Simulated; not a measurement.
The cell is SnSe₂ as a 1T monolayer; cell and atoms were relaxed with r2SCAN. In-plane lattice: a = 3.835 Å, b = 3.835 Å, γ = 120.0°; thickness between the outer nuclei 3.15 Å. Sn has 6 Se at 2.72 Å; Se has 3 Sn at 2.72 Å.

```cif
data_structure
_symmetry_space_group_name_H-M 'P 1'
_symmetry_Int_Tables_number 1
_cell_length_a 3.8352
_cell_length_b 3.8352
_cell_length_c 30.0650
_cell_angle_alpha 90.000
_cell_angle_beta 90.000
_cell_angle_gamma 120.000
_cell_volume 382.97
loop_
_atom_site_label
_atom_site_type_symbol
_atom_site_fract_x
_atom_site_fract_y
_atom_site_fract_z
_atom_site_occupancy
Sn1 Sn 0.00000 0.00000 0.29935 1
Se1 Se 0.33333 0.66667 0.35169 1
Se2 Se 0.66667 0.33333 0.24701 1
```
Periodic in the plane only; c spans the vacuum.

4 runs of the program on this cell differ in the functional (and in the settings that go with it). Levels are in eV from each run's valence top; v1 is the last filled band, c1 the first empty one.

Run A, mean stress 0.0 N/m (compression positive):
```tsv
point	v5	v3	v1	c1	c2	c3
Γ	-1.07	-0.51	-0.10	2.04	3.63	5.04
M	-4.46	-2.29	-0.33	1.13	4.65	6.07
K	-3.70	-3.32	-0.81	2.23	5.93	5.93
```

Run B, mean stress +1.1 N/m (compression positive):
```tsv
point	v5	v3	v1	c1	c2	c3
Γ	-1.05	-0.49	-0.09	1.62	3.09	4.63
M	-4.37	-2.25	-0.32	0.85	4.14	5.53
K	-3.63	-3.25	-0.80	1.93	5.39	5.39
```

Run C, mean stress -1.6 N/m (compression positive):
```tsv
point	v5	v3	v1	c1	c2	c3
Γ	-1.08	-0.51	-0.09	1.45	2.91	4.52
M	-4.42	-2.27	-0.33	0.71	3.99	5.41
K	-3.67	-3.29	-0.81	1.80	5.27	5.27
```

Run D, mean stress +0.7 N/m (compression positive):
```tsv
point	v5	v3	v1	c1	c2	c3
Γ	-1.76	-0.80	-0.12	7.81	9.15	9.21
M	-6.08	-3.19	-0.46	6.72	10.69	11.83
K	-5.05	-4.56	-1.25	8.22	12.10	12.10
```

Question: Match the runs to LDA, PBE, r2SCAN, Hartree-Fock.

Answer: A is r2SCAN, B is PBE, C is LDA, D is Hartree-Fock. In order of the gap: LDA 0.71, PBE 0.85, r2SCAN 1.13, Hartree-Fock 6.72 eV. The stress vanishes for r2SCAN, which relaxed the cell.

Note: simulated data, non-magnetic, for a generated structure that need not be the stable one.

Spin-orbit coupling is left out, which matters wherever the heavy atoms make up the band edges.

The program warns that its thresholds are loose for a hybrid's stress.

The meshes of the hybrids are coarse, so their gaps aren't converged to the digits shown.

Run times: 6 timed runs behind this (inputs of 3 atoms) needed 7.2 to 76 s of wall time each (median 28 s), on 2 threads of AMD EPYC 7R13 (Zen 3), plus one NVIDIA H100 GPU for 3 of the runs. For example: LDA single point, 7.2 s on 2 threads; PBE band structure, 11 s on 2 threads; r2SCAN single point, 20 s on 2 threads; PBE relaxation, 36 s on one NVIDIA H100 GPU, with 2 threads; r2SCAN relaxation, 46 s on one NVIDIA H100 GPU, with 2 threads. The times give a sense of scale, and aren't a controlled comparison. The hosts were shared, and the program was a development build.
